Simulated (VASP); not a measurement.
A run of VASP 6.6.1:

File INCAR:

```
PREC     = Accurate       # precision mode
ENCUT    = 520            # plane-wave cutoff, eV
EDIFF    = 1E-7           # SCF threshold, eV
ISMEAR   = 1              # smearing method
SIGMA    = 0.1            # smearing width, eV
LREAL    = F              # projectors in reciprocal space
LASPH    = T              # aspherical terms in the spheres
NELM     = 120            # most SCF steps
ALGO     = Normal         # electronic algorithm
ISIF     = 3              # what is computed and relaxed
LWAVE    = F              # write WAVECAR
LCHARG   = F              # write CHGCAR
GGA      = PE             # functional
IBRION   = 2              # ionic algorithm
NSW      = 90             # ionic steps
EDIFFG   = -0.01          # ionic threshold
LATTICE_CONSTRAINTS= .FALSE. .FALSE. .TRUE.
KPAR     = 4
```

Contents of KPOINTS:

```
regular mesh
0
Gamma
  15 15 3
```

POSCAR

```
Y
1.0
    3.6446646000      0.0000000000      0.0000000000
   -1.8223323000      3.1563721800      0.0000000000
    0.0000000000      0.0000000000     34.1383584300
Y
12
Direct
    0.0000000000      0.0000000000      0.0000000000
    0.3333330000      0.6666670000      0.0833333300
    0.0000000000      0.0000000000      0.1666666700
    0.3333330000      0.6666670000      0.2500000000
    0.0000000000      0.0000000000      0.3333333300
    0.3333330000      0.6666670000      0.4166666700
    0.6666670000      0.3333330000      0.5000000000
    0.3333330000      0.6666670000      0.5833333300
    0.6666670000      0.3333330000      0.6666666700
    0.3333330000      0.6666670000      0.7500000000
    0.6666670000      0.3333330000      0.8333333300
    0.3333330000      0.6666670000      0.9166666700
```

Potentials or basis: VASP PAW PBE potentials, release 64 (Y_sv).

Command:

```bash
$ cat potpaw_PBE.64/Y_sv/POTCAR > POTCAR
$ mpirun -np 4 vasp_std > vasp.out
```

Hardware: 4 MPI ranks on Intel(R) Xeon(R) 6975P-C (Granite Rapids), on a shared host.

**Question.** Estimate the wall time of this run.

**Answer.** Run time: 58 min on 4 MPI ranks on Intel(R) Xeon(R) 6975P-C (Granite Rapids), on a shared host, peak memory 1.3 GiB a rank. Counts: scf iterations 116, k points 54, ion steps 8.
